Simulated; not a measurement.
# Charge transition levels of La started on a Si site in α-quartz SiO2

Supercell of 72 atoms (a = 9.902 Å, b = 9.902 Å, c = 10.886 Å, α = 90.00°, β = 90.00°, γ = 120.00°), the single k point (¼, ¼, ¼) without its symmetry partners, the program with PAW and plane waves, without spin–orbit coupling. Each charge state was relaxed with PBEsol; other functionals are single points on PBEsol atoms unless said otherwise; where several starts ran, each row takes the lowest. The valence top and gap of the host come from its small cell on a dense mesh, with the band extrema sought between the mesh points, lined up by the mean potential. Energies hold the monopole and alignment terms (assumed dielectric constant 4.5) and put the Fermi level at the host's valence top.

PBEsol (host gap 5.72 eV):

| charge | energy less that of q = 0 (eV) | moment (μB) | nearest atoms to the placed atom or the middle of the vacant sites (Å) |
| --- | --- | --- | --- |
| 0 | 0.000 | 1.0 | O 2.19, O 2.19, O 2.20, O 2.20 |
| −1 | 1.175 | 0 (no spin) | O 2.20, O 2.20, O 2.22, O 2.22 |

(1) Where do the PBEsol transition levels lie? A level (q/q′) is [E(q′) − E(q)]/(q − q′).

HSE06 (atoms relaxed with HSE06) (host gap 7.67 eV):

```csv
charge,energy less that of q = 0 (eV),moment (μB),nearest atoms to the placed atom or the middle of the vacant sites (Å)
0,0.000,1.0,"O 2.18, O 2.18, O 2.19, O 2.20"
−1,1.684,0 (no spin),"O 2.19, O 2.19, O 2.22, O 2.22"
```

(2) Where do the HSE06 (atoms relaxed with HSE06) transition levels lie? A level (q/q′) is [E(q′) − E(q)]/(q − q′).

Semilocal functionals tend to spread a hole or an electron that a hybrid traps.

Results:

(1) Among the charges computed, from the valence top: (0/−1) at 1.18 eV.

(2) Among the charges computed, from the valence top: (0/−1) at 1.68 eV.

Lanthanum on the silicon site acts as a deep acceptor: both functionals put the (0/−1) level low in the gap, at 1.18 eV with PBEsol and 1.68 eV with HSE06. The reason is valence. La favours the +3 state with an empty 4f shell, so replacing Si(IV) leaves the oxygen framework one electron short. The neutral moment of 1.0 μB fits a single hole, probably in nonbonding O 2p states, which the negative charge state fills. The level is too far above the valence top for thermal ionisation to supply free holes; the centre would instead take up electrons from higher-lying donors. The higher HSE06 level probably reflects, at least in part, a deeper host valence top.

Capturing the electron changes the listed La–O distances only slightly, as expected if the charge enters oxygen rather than La orbitals. These distances don't single out one oxygen as the hole's host, unlike the familiar aluminium centre in quartz; a more localised neutral state of lower energy, if one exists, would move the acceptor level further up.

Wall-clock times, where recorded: PBEsol single point (5 runs), 1.5 to 27 s each on 2 to 8 threads, plus one NVIDIA GB300 GPU for 2 of the runs; PBEsol relaxation (2 runs, 72 atoms), 5.8 to 9.6 s each on one NVIDIA GB200 GPU, with 8 threads; HSE06 single point (4 runs), 3.9 s to 23 min each on 2 to 8 threads, plus one NVIDIA GB300 GPU for one of the runs; HSE06 relaxation (4 runs, 72 atoms), 23 s to 4.6 min each on 7 to 8 threads, plus one NVIDIA GB200 or GB300 GPU for 3 of the runs. They ran on 2 to 8 threads of Arm Neoverse V2 (where recorded), plus one NVIDIA GB200 or GB300 GPU for 8 of the runs. Each time covers all that its run computed. Some machines were shared, so the times are rough. The program was a development build.
